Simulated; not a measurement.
These are results of an electronic-structure code, DFT PBE, scalar-relativistic, plane waves, PAW, not measurements. Each cell gets a short relaxation within its symmetry: 420 eV, a coarse mesh through Γ, smearing of 0.2 eV, at most 16 steps to 0.08 eV/Å and 0.8 GPa. No spin polarisation. Energies are free energies per atom, good to about 0.1 eV/atom between metallic cells, end volumes are rough, and groups of ends are read at 0.1 Å.

Two trial cells of BRu4, not yet relaxed:

Cell 1.

```yaml
crystal:
  lattice:
    - [3.01415, -3.61470, 0.00000]
    - [3.01415, 3.61470, 0.00000]
    - [0.00000, 0.00000, 2.74659]
  atoms:
    - { symbol: B, position: [0.50000, 0.50000, 0.50000] }
    - { symbol: Ru, position: [0.73274, 0.26726, 0.50000] }
    - { symbol: Ru, position: [0.28356, 0.28356, 0.00000] }
    - { symbol: Ru, position: [0.71644, 0.71644, 0.00000] }
    - { symbol: Ru, position: [0.26726, 0.73274, 0.50000] }
```

Cell 2.

```yaml
crystal:
  lattice:
    - [0.00000, 3.88477, 3.88477]
    - [3.88477, 0.00000, 3.88477]
    - [3.88477, 3.88477, 0.00000]
  atoms:
    - { symbol: B, position: [0.00000, 0.00000, 0.00000] }
    - { symbol: B, position: [0.50000, 0.50000, 0.50000] }
    - { symbol: Ru, position: [0.75389, 0.24611, 0.24611] }
    - { symbol: Ru, position: [0.24611, 0.75389, 0.75389] }
    - { symbol: Ru, position: [0.24611, 0.75389, 0.24611] }
    - { symbol: Ru, position: [0.75389, 0.24611, 0.75389] }
    - { symbol: Ru, position: [0.24611, 0.24611, 0.75389] }
    - { symbol: Ru, position: [0.75389, 0.75389, 0.24611] }
    - { symbol: Ru, position: [0.25000, 0.25000, 0.25000] }
    - { symbol: Ru, position: [0.75000, 0.75000, 0.75000] }
```

**Question.** Compare their energies before and after the relaxation.

**Answer.** As given, cell 2 is lower by 0.93 eV/atom. Relaxed, cell 1 is lower by 0.24 eV/atom, so the order turns round. Cell 1 goes from Cmmm at 12.0 Å³/atom to Cmmm at 12.6 Å³/atom and gains 1.32 eV/atom. Cell 2 goes from Fm-3m at 11.7 Å³/atom to Pm-3m at 13.0 Å³/atom and gains 0.15 eV/atom. The closest pair in cell 1 goes from B–Ru at 1.68 Å to B–Ru at 2.08 Å. The closest pair in cell 2 goes from B–Ru at 1.91 Å to B–Ru at 2.01 Å. At the end: counting Ru atoms around B (those within 1.25 times the shortest such distance or 1.15 times the sum of covalent radii), cell 1 and cell 2 both have B 6.

Timing: of two of the runs behind this (PBE cell relaxation; inputs of 5 to 10 atoms), the shorter took 13 s of wall time and the longer 14 s, on one thread of Intel Xeon 6975P-C (Granite Rapids). Launch command: `dft run input.yaml --threads 1 --pin off --max-ram 2560MiB --backend cpu --events-out ev --progress --plain --runs-dir out`. The hosts were shared with other jobs. The program was a development build.
